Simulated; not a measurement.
Is this Ga₄Sb₃As stable against decomposition?

Method: DFT PBE, scalar-relativistic, plane waves, PAW. All cells share a 420 eV cutoff and Γ-centred k meshes spaced at most about 0.3 Å⁻¹ (about 0.25 or finer for metals, 2π included). No spin polarisation.

Formation energies are uncorrected and refer to the elements' standard structures at the same level.

These are static total energies at zero pressure. The k mesh leaves some 4 meV/atom of noise in the energy of each metallic cell. These runs have no spin–orbit coupling, which can matter for Sb. The reference form of As is held partly by dispersion forces, which this level lacks.

The competitors are the elements and 8 reference phases of this chemical system (from databases or known types: Ga2SbAs, Ga3As, Ga3Sb, GaAs, GaSb, GaSb3, GaSbAs2, SbAs), relaxed at the same level; other known phases may be missing.

The candidate was reached from: Sb and As ordered on zinc blende sites.

```
Ga Sb As
1.0
    -3.04976    3.04976    6.08936
     3.04976   -3.04976    6.08936
     3.04976    3.04976   -6.08936
Ga Sb As
4 3 1
Direct
  0.64184 0.64184 0.52503
  0.11681 0.11681 0.47497
  0.88319 0.35816 0.00000
  0.35816 0.88319 0.00000
  0.50000 0.50000 0.00000
  0.75000 0.25000 0.50000
  0.25000 0.75000 0.50000
  0.00000 0.00000 0.00000
```

Question: Into what would it decompose?

Answer: Its formation energy is -0.199 eV/atom. The lowest competing mixture at this composition is this:

| phase | space group | source | share of atoms | ΔE_f (eV/atom) |
| --- | --- | --- | --- | --- |
| GaAs | F-43m (No. 216) | COD | 0.2500 | -0.352 |
| GaSb | F-43m (No. 216) | COD | 0.7500 | -0.166 |

The mixture lies at -0.212 eV/atom, and the candidate lies 13 meV/atom above it. The candidate matches no cell in the subsets of the Crystallography Open Database and the Materials Project at hand. That margin is within the range where metastable phases are often made. Whether it is a true minimum wasn't tested by phonons.
